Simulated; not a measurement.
These are results of DFT PBE, scalar-relativistic, plane waves, PAW, not measurements. Each cell gets a short relaxation within its symmetry: 420 eV, a coarse mesh through Γ, smearing of 0.2 eV, at most 16 steps to 0.08 eV/Å and 0.8 GPa. No spin polarisation. Energies are free energies per atom, good to about 0.1 eV/atom between metallic cells, end volumes are rough, and groups of ends are read at 0.1 Å.

Two unrelaxed guesses for Lu3HgH4:

A.

```
Lu Hg H
1.0
     3.34861    1.93332    3.92728
    -3.34861    1.93332    3.92728
     0.00000   -3.86664    3.92728
Lu Hg H
3 1 4
Direct
  0.28105 0.82596 0.28105
  0.28105 0.28105 0.82596
  0.82596 0.28105 0.28105
  0.88574 0.88574 0.88574
  0.70412 0.04930 0.70412
  0.70412 0.70412 0.04930
  0.04930 0.70412 0.70412
  0.63151 0.63151 0.63151
```

B.

```
Lu Hg H
1.0
     6.28420    0.00000    0.00000
     0.00000    6.28420    0.00000
     0.00000    0.00000    3.64419
Lu Hg H
3 1 4
Direct
  0.50000 0.00000 0.51455
  0.00000 0.50000 0.51455
  0.00000 0.00000 0.23524
  0.50000 0.50000 0.42663
  0.20942 0.00000 0.68362
  0.79058 0.00000 0.68362
  0.00000 0.20942 0.68362
  0.00000 0.79058 0.68362
```

Problem. Compare their energies before and after the relaxation.

Solution. As given, B is lower by 0.52 eV/atom. Relaxed, A is lower by 0.30 eV/atom, so the order turns round. A goes from R3m at 19.1 Å³/atom to R3m at 15.7 Å³/atom and gains 0.93 eV/atom. B goes from P4mm at 18.0 Å³/atom to P4mm at 17.0 Å³/atom and gains 0.12 eV/atom. The closest pair in A goes from Hg–H at 1.55 Å to Lu–H at 2.05 Å. The closest pair in B goes from H–H at 1.86 Å to H–H at 1.88 Å. At the end: counting H atoms around Hg and Lu (those within 1.25 times the shortest such distance or 1.15 times the sum of covalent radii; a plus sign parts nearer from farther groups; the shortest distance is added where it is long for a bond; a slash parts the counts of unlike sites), A has Lu 4, Hg 4+6 from 3.0 Å and B has Lu 2/8, Hg 16 from 4.0 Å. The lowest end among all the guesses of this search lies 0.22 eV/atom under the better of the two.

These runs have no spin–orbit coupling, which can matter for Hg. With hydrogen, zero-point motion can shift such differences by 10 meV/atom or more.

Time and hardware: of two of the runs behind this (PBE cell relaxation; inputs of 8 atoms), the shorter took 51 s of wall time and the longer 61 s, on one thread of Intel Xeon 6975P-C (Granite Rapids). Launch command: `dft run input.yaml --threads 1 --pin off --max-ram 2560MiB --backend cpu --events-out ev --progress --plain --runs-dir out`. The hosts were shared with other jobs. The program was a development build.
